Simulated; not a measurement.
The cell is GaSb (4H polytype); cell and atoms were relaxed with r2SCAN. Space group P6_3mc (No. 186), hexagonal; conventional cell a = 4.330 Å, c = 14.192 Å, 28.81 Å³ an atom. Around Ga lie 4 Sb at 2.65 Å; around Ga lie 4 Sb at 2.65–2.67 Å; around Sb lie 4 Ga at 2.65 Å; around Sb lie 4 Ga at 2.65–2.67 Å.

```cif
data_structure
_symmetry_space_group_name_H-M 'P6_3mc'
_symmetry_Int_Tables_number 186
_cell_length_a 4.3301
_cell_length_b 4.3301
_cell_length_c 14.1921
_cell_angle_alpha 90.000
_cell_angle_beta 90.000
_cell_angle_gamma 120.000
_cell_volume 230.45
loop_
_atom_site_label
_atom_site_type_symbol
_atom_site_symmetry_multiplicity
_atom_site_Wyckoff_symbol
_atom_site_fract_x
_atom_site_fract_y
_atom_site_fract_z
_atom_site_occupancy
Ga1 Ga 2 a 0.00000 0.00000 0.00044 1
Ga2 Ga 2 b 0.33333 0.66667 0.24972 1
Sb1 Sb 2 a 0.00000 0.00000 0.18708 1
Sb2 Sb 2 b 0.33333 0.66667 0.43777 1
```

3 runs of a PAW code on this cell differ in the functional (and in the settings that go with it). Levels are in eV from each run's valence top; v1 is the last filled band, c1 the first empty one.

Run A, mean stress 0.0 GPa (compression positive):

| point | v4 | v3 | v2 | v1 | c1 | c2 |
| --- | --- | --- | --- | --- | --- | --- |
| Γ | -0.72 | -0.09 | 0.00 | 0.00 | 0.42 | 0.54 |
| M | -2.10 | -2.09 | -1.57 | -1.25 | 0.76 | 0.91 |
| K | -2.98 | -2.31 | -2.31 | -1.76 | 1.77 | 2.51 |
| A | -0.26 | -0.26 | -0.26 | -0.26 | 0.68 | 0.68 |
| L | -2.18 | -2.18 | -1.54 | -1.54 | 1.15 | 1.15 |
| H | -2.43 | -2.43 | -2.13 | -2.13 | 1.86 | 1.86 |

Run B, mean stress +0.2 GPa (compression positive):

| point | v4 | v3 | v2 | v1 | c1 | c2 |
| --- | --- | --- | --- | --- | --- | --- |
| Γ | -0.74 | -0.09 | 0.00 | 0.00 | 0.77 | 0.85 |
| M | -2.17 | -2.16 | -1.61 | -1.29 | 1.07 | 1.23 |
| K | -3.12 | -2.40 | -2.40 | -1.81 | 2.10 | 2.88 |
| A | -0.27 | -0.27 | -0.27 | -0.27 | 0.99 | 0.99 |
| L | -2.25 | -2.25 | -1.59 | -1.59 | 1.47 | 1.47 |
| H | -2.52 | -2.52 | -2.21 | -2.21 | 2.18 | 2.18 |

Run C, mean stress +1.9 GPa (compression positive):

| point | v4 | v3 | v2 | v1 | c1 | c2 |
| --- | --- | --- | --- | --- | --- | --- |
| Γ | -0.69 | -0.10 | 0.00 | 0.00 | 0.00 | 0.26 |
| M | -2.00 | -2.00 | -1.50 | -1.19 | 0.49 | 0.68 |
| K | -2.88 | -2.22 | -2.22 | -1.67 | 1.49 | 2.24 |
| A | -0.25 | -0.25 | -0.25 | -0.25 | 0.39 | 0.39 |
| L | -2.11 | -2.11 | -1.47 | -1.47 | 0.93 | 0.93 |
| H | -2.34 | -2.34 | -2.04 | -2.04 | 1.63 | 1.63 |

Q: Match the runs to PBE, r2SCAN, HSE06.

A: A is r2SCAN, B is HSE06, C is PBE. In order of the gap: PBE 0, r2SCAN 0.42, HSE06 0.77 eV.

Simulation only: spin-unpolarised, and no claim that this is the phase found in nature.

Spin-orbit coupling is left out, which matters wherever the heavy atoms make up the band edges.

The stress of a hybrid is loosely converged in these runs.

The meshes of the hybrids are coarse, so their gaps aren't converged to the digits shown.

Wall time of the runs with 8 atoms in the input: PBE relaxation, 32 s on 2 threads; r2SCAN single point, 36 s on 2 threads; PBE band structure, 42 s on 2 threads; r2SCAN relaxation, 63 s on 2 threads; HSE06 single point, 1.7 min on one NVIDIA H100 GPU, with 2 threads. They ran on 2 threads of AMD EPYC 7R13 (Zen 3), plus one NVIDIA H100 GPU for one of the runs. Each time covers all that its run computed. The hosts were shared, so the times are rough. The program was a development build.
